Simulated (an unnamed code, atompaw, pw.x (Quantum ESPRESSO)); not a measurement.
# europium (Eu): does the PAW (atompaw) potential hold in the solid?

atompaw 4.2.0.5 input, output lines left out:

```
Eu 63
GGA-PBESOL scalarrelativistic loggrid 2001 logderivrange -5 5 251
6 6 5 4 0 0
6 1 0
5 2 0
4 3 7
0 0 0
c
c
c
c
v
v
c
c
c
v
v
c
c
v
v
3
3.00 2.60 2.60 1.70
n
n
y
1.5
n
y
0.15
n
bloechl sinc
4 0 troulliermartins
```

Atomic tests: cutoffs needed: 30 Ry and 35 Ry (the cutoffs (Ry, on a coarse ladder) from which the occupation-weighted sum of valence levels, in a spherical-Bessel basis at the reference potential, stays within 10 and 1 mRy of its value at 400 Ry); ghost test: no extra level below or beside the all-electron valence levels (s, p, d, f tested) (spherical-Bessel basis up to 400 Ry, 20 bohr box); lowest eigenvalue of the overlap operator: 0.49 (s channel).

Crystal test: fcc Eu in pw.x 7.5, no spin, 12³ k-points, Fermi–Dirac smearing 0.01 Ry, cutoffs 45/450 Ry. The reference is all-electron LAPW (unnamed code) with the same functional, mesh and smearing; V0 and B0 come from Birch–Murnaghan fits to the pressures at five volumes. Errors are pseudo minus all-electron; Δ is the rms difference of the E(V) curves that follow from these fits, minima aligned, over ±6 % about the mean V0. Mesh and smearing are coarse, so the numbers serve the comparison and aren't converged zero-temperature values; the lattice is a test structure that the element need not adopt. Spin polarisation and strong correlation are left out, which matters for this element.

All-electron: a0 = 4.576 Å (V0 = 23.96 Å³/atom), B0 = 18.4 GPa.

Question: How far does the potential miss the all-electron equation of state?

Answer: mean pressure error (GPa): +1.35. The pressure does not cross zero within the volumes sampled, so no fit is given. This is a poor potential for the solid.

```csv
V (Å³/atom),P all-electron (GPa),P pseudo (GPa)
22.725,1.06,2.41
23.323,0.52,1.88
23.921,0.03,1.38
24.519,-0.41,0.97
25.117,-0.80,0.52
```

Question: At the middle volume, how do free energy and pressure move when the wave cutoff is lowered (ecutrho held at 450 Ry)?

Answer:

| cutoff (Ry) | shift of F (meV/atom) | shift of P (GPa) |
| --- | --- | --- |
| 20 | +1526.5 | -34.86 |
| 27 | +249.1 | -8.78 |
| 36 | +15.4 | -0.83 |

The run at the middle volume (72 k-points, 23 iterations) took about 92 s on one core of a shared host (AMD EPYC 7R43 64-Core Processor, 256 threads, 1004 GiB, load 148).
